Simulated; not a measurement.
The numbers come from plane-wave PAW DFT: PBE, no spin polarisation, 420 eV, 7×7×4 Γ-centred k points, fermi-dirac occupations (width 0.1 eV). Nothing was relaxed.

Computed maps in the lattice plane spanned by b (left to right, 4.48 Å, 14 points from zero) and c (bottom to top, 7.16 Å, 22 points from zero), 90° apart, at height 0.333 along a. The fields are smooth PAW ones with compensation charges, not the true ones near nuclei.

Valence density. Digits on a logarithmic scale: 0 up to 0.03 e/Å³, each further digit a factor of 1.6, 9 from 1.3 e/Å³ up:
```
46898788754444
45789997644554
44578876444554
33345543334444
22122221123333
11000000012222
10000000001221
11111211112222
22233332223443
33455654334554
44577776544555
45788887644554
46787688654444
46786588643223
35788887642112
24678876531001
13456665320000
12456654310000
13577876420000
25789998531111
36898798742222
46886589753333
```

Task: The cell is BaS. Which atoms lie within 0.2 Å of this plane, and where (fractions of b and c)?

Result: Ba at (0.33, 0.00), S at (0.33, 0.38). The whole cell:
```xyz
4
Lattice="2.2401 3.8799 0.0000 -2.2401 3.8799 0.0000 0.0000 0.0000 7.1552" Properties=species:S:1:pos:R:3 pbc="T T T"
Ba   -0.0002    2.5867    0.0000
Ba   -0.0002    5.1731    3.5776
S    -0.0002    2.5867    2.7283
S    -0.0002    5.1731    6.3059
```

Origin: a known structure type with other elements, at an estimated volume, so it need not be a known compound. Caveats: atoms or cell far from equilibrium.

Run time: the run behind this (4 atoms in its input) took 30 s of wall time on one thread (processor not recorded). The program was a development build.
